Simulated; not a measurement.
# TiMo: the cost of one run

Program: an electronic-structure code. Level of theory: DFT PBE, scalar-relativistic, plane waves, PAW. These are calculated values, not measurements.

**1. Starting point**

Symmetry: P-6m2, No. 187, hexagonal system. Conventional cell: a = 2.931 Å, b = 2.931 Å, c = 4.395 Å, α = 90.00°, β = 90.00°, γ = 120.00°. Ti (site symmetry -6m2) is surrounded by 6 Mo at 2.77 Å and 6 Ti at 2.93 Å. Mo (site symmetry -6m2) is surrounded by 6 Ti at 2.77 Å and 6 Mo at 2.93 Å.

Structure file:

```
Ti Mo
1.0
     2.93100    0.00000    0.00000
    -1.46550    2.53832    0.00000
     0.00000    0.00000    4.39491
Ti Mo
1 1
Direct
  0.66667 0.33333 0.00000
  0.00000 0.00000 0.50000
```

This is candidate A: LiPd type (P-6m2, No. 187).

(A quick probe on a coarse mesh, which set the mesh and smearing, is not shown.)

**3. Relaxing cell and atoms (candidate A)**

File input.yaml:

```yaml
crystal:
  lattice:
    - [2.9310002158, 0.0, 0.0]
    - [-1.4655001079, 2.5383206454, 0.0]
    - [0.0, 0.0, 4.3949129952]
  atoms:
    - { symbol: Ti, position: [0.6666666667, 0.3333333333, 0.0] }
    - { symbol: Mo, position: [0.0, 0.0, 0.5] }
basis:
  ecutwfc: 420
kpoints:
  mp_grid: { grid: [24, 24, 12] }
hamiltonian:
  xc: pbe
scf:
  occupations: { method: gaussian, width: 0.1 }
output:
  forces: true
  stress: true
  eigenvalues: true
relax:
  adjacent_minimum: "off"
  f_tol: 0.01
  max_steps: 80
  cell: { stress_tol: 0.05 }
```

Run with:

```
$ dft run input.yaml --threads 1 --pin off --max-ram 2560MiB --backend cpu --events-out ev --progress --plain --runs-dir out
```

**Question.** How long does this run take on 1 thread of Intel Xeon Platinum 8375C at 2.90GHz (Ice Lake), shared host, and how much memory does it need?

About 4 min, with a peak of 0.62 GiB.
